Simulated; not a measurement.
Relaxed sheet of PbCF$_{2}$ (a trial structure of the chair type):

```
C Pb F
1.0
     3.97271    0.00000    0.00000
    -1.98635    3.44047    0.00000
     0.00000    0.00000   32.00000
C Pb F
1 1 2
Direct
  0.33333 0.66667 0.50996
  0.66667 0.33333 0.48913
  0.33333 0.66667 0.55326
  0.66667 0.33333 0.42578
```

Computed with DFT PBE+D3(BJ), scalar-relativistic, plane waves, PAW. Settings: cutoff 420 eV, Γ-centred mesh 12×12×1 on the computed 4-atom cell, Gaussian smearing of 0.10 eV; no spin polarisation. No periodic images along c.

Atoms relax at each strain; stress is positive in compression. Unstrained: gap none (metal or semimetal), thickness 4.079 Å.

Under strain along x (y held):

```json
{"strain (%)": "-2", "ΔE (meV/cell)": "?", "σxx (N/m)": "?", "σyy (N/m)": "?", "gap": "?", "thickness (Å)": "?"}
{"strain (%)": "+2", "ΔE (meV/cell)": "-45.7", "σxx (N/m)": "-0.43", "σyy (N/m)": "-2.00", "gap": "not resolved", "thickness (Å)": "3.634"}
```

Question: Fill in the missing row.

Answer: ΔE (meV/cell): 5.4, σxx (N/m): 0.67, σyy (N/m): 0.18, gap: not resolved, thickness (Å): 4.087.

A strained cell lies lower than the unstrained one, so the relaxed cell is only a local minimum.

Spin-orbit coupling is left out, which matters for the bands of heavy elements. Gaps are read on the k points sampled, so a band crossing between them can be missed.

Wall time of the runs with 4 atoms in the input, where recorded: PBE+D3(BJ) cell relaxation, 71 s; PBE+D3(BJ) relaxation (2 runs), 90 s to 6.6 min each. They ran on one thread (processor not recorded). Each time covers all that its run computed. The program was a development build.
